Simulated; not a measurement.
Theory: DFT PBE, scalar-relativistic, plane waves, PAW. All cells share a 420 eV cutoff and Γ-centred k meshes spaced at most about 0.3 Å⁻¹ (about 0.25 or finer for metals, 2π included). No spin polarisation.

These are static total energies at zero pressure.

Two forms of Ti2Si3Ni were relaxed alike.

A.

```cif
data_structure
_symmetry_space_group_name_H-M 'Pmmn:1'
_symmetry_Int_Tables_number 59
_cell_length_a 3.3448
_cell_length_b 9.3377
_cell_length_c 5.3189
_cell_angle_alpha 90.000
_cell_angle_beta 90.000
_cell_angle_gamma 90.000
_cell_volume 166.13
loop_
_atom_site_label
_atom_site_type_symbol
_atom_site_symmetry_multiplicity
_atom_site_Wyckoff_symbol
_atom_site_fract_x
_atom_site_fract_y
_atom_site_fract_z
_atom_site_occupancy
Ti1 Ti 4 e 0.50000 0.16043 0.37199 1
Si1 Si 4 e 0.50000 0.16399 0.87259 1
Si2 Si 2 a 0.50000 0.50000 0.86371 1
Ni1 Ni 2 a 0.50000 0.50000 0.31651 1
```

B.

```cif
data_structure
_symmetry_space_group_name_H-M 'P4/nmm:1'
_symmetry_Int_Tables_number 129
_cell_length_a 3.3702
_cell_length_b 3.3702
_cell_length_c 15.1913
_cell_angle_alpha 90.000
_cell_angle_beta 90.000
_cell_angle_gamma 90.000
_cell_volume 172.55
loop_
_atom_site_label
_atom_site_type_symbol
_atom_site_symmetry_multiplicity
_atom_site_Wyckoff_symbol
_atom_site_fract_x
_atom_site_fract_y
_atom_site_fract_z
_atom_site_occupancy
Ti1 Ti 2 c 0.50000 0.00000 0.45438 1
Ti2 Ti 2 c 0.50000 0.00000 0.79041 1
Si1 Si 2 c 0.50000 0.00000 0.27626 1
Si2 Si 2 c 0.50000 0.00000 0.62398 1
Si3 Si 2 c 0.50000 0.00000 0.95565 1
Ni1 Ni 2 c 0.50000 0.00000 0.10645 1
```

**Question.** Which is lower in energy, and by how much?

**Answer.** A is lower, by 84 meV/atom. A has space group Pmmn (No. 59), 13.8 Å³/atom and no gap on its mesh; B has space group P4/nmm (No. 129), 14.4 Å³/atom and no gap. Counting Si atoms around Ni and Ti (those within 1.25 times the shortest such distance or 1.15 times the sum of covalent radii; a plus sign parts nearer from farther groups), A has Ti 6, Ni 5+1 and B has Ti 6, Ni 1+5. The denser one is the lower, and pressure would at first widen the difference. In A, around Ti lie 6 Si at 2.57–2.68 Å, 2 Ti at 2.73 Å, 2 Ni at 2.79 Å, 1 Ti at 3.00 Å, 1 Ni at 3.18 Å and 2 Ti at 3.34 Å; around Si on a site of symmetry m lie 2 Ni at 2.48 Å, 4 Ti at 2.66–2.68 Å and 4 Si at 2.67–2.69 Å; Ni is surrounded by 5 Si at 2.41–2.48 Å, 4 Ti at 2.79 Å, 1 Si at 2.91 Å and 2 Ti at 3.18 Å; 1 more site not described. In B, Ti on its first site is surrounded by 6 Si at 2.58–2.71 Å, 4 Ti at 2.76 Å and 4 Ti at 3.37 Å; around Si on its first site lie 1 Ni at 2.58 Å, 5 Ti at 2.59–2.71 Å, 4 Si at 2.82 Å and 4 Si at 3.37 Å; Ni has 1 Si at 2.29 Å, 5 Si at 2.56–2.58 Å and 4 Ti at 2.85 Å; 3 more sites not described. Both come from invented guesses.

Cells relaxed within their symmetry can be saddle points.
